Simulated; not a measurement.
Input and command of a plane-wave DFT calculation:

```yaml
crystal:
  lattice:
    - [-4.0, 4.0, -4.0]
    - [4.0, 4.0, 4.0]
    - [4.0, -4.0, -4.0]
  atoms:
    - { symbol: Rh, position: [0.0018134739, 0.2524907507, 0.7565838278] }
    - { symbol: Rh, position: [0.7482804501, 0.4995074463, 0.7542641825] }
    - { symbol: Rh, position: [0.4970981913, 0.7468880122, 0.747328524] }
    - { symbol: Rh, position: [0.752864807, 0.9995842032, 0.2479693045] }
    - { symbol: Rh, position: [0.4966388173, 0.2520181663, 0.2492157236] }
    - { symbol: Rh, position: [0.7423062928, 0.7472824318, 0.498828507] }
    - { symbol: Rh, position: [0.9955765435, 0.749943336, 0.250574416] }
    - { symbol: Rh, position: [0.2509215899, 0.7528246315, 0.9997648662] }
    - { symbol: Au, position: [0.2508833163, 0.9999536306, 0.7516467004] }
    - { symbol: Au, position: [0.5008915629, 0.0009486881, 0.5020743603] }
    - { symbol: Au, position: [0.2531627387, 0.2592072973, 0.507365802] }
    - { symbol: Au, position: [0.9984126982, 0.5015804664, 0.4947977384] }
    - { symbol: Au, position: [0.9951331702, 0.9963164427, 0.9962338971] }
    - { symbol: Au, position: [0.2549817041, 0.5009620111, 0.2506606745] }
    - { symbol: Au, position: [0.7551695721, 0.2591027767, 0.0027237933] }
    - { symbol: Au, position: [0.5029321781, 0.5032243648, 0.0023803797] }
  symmetry: { detect: false }
basis:
  ecutwfc: 420
kpoints:
  mp_grid: { grid: [2, 2, 2], shift: [0.5, 0.5, 0.5] }
hamiltonian:
  xc: pbe
scf:
  occupations: { method: gaussian, width: 0.1 }
  lower_state_search: "off"
output:
  forces: true
  stress: true
  eigenvalues: true
relax:
  adjacent_minimum: "off"
  f_tol: 0.04
  max_steps: 50
  cell: { stress_tol: 0.3 }
```

```bash
dft run input.yaml --threads 4 --pin off --max-ram 9216MiB --backend cpu --events-out ev --progress --plain --runs-dir out
```

Processor: Intel(R) Xeon(R) 6975P-C (Granite Rapids), 4 threads, on a host shared with other jobs.

Q: Estimate time, memory and problem size.

A: About 23 s on 4 threads of Intel(R) Xeon(R) 6975P-C (Granite Rapids), on a shared host, peak memory 1.2 GiB. It solves 173 bands at 4 k points (the mesh reduced by symmetry) with about 4985 plane waves (on the last cell), in 40 SCF iterations over 6 ionic steps.
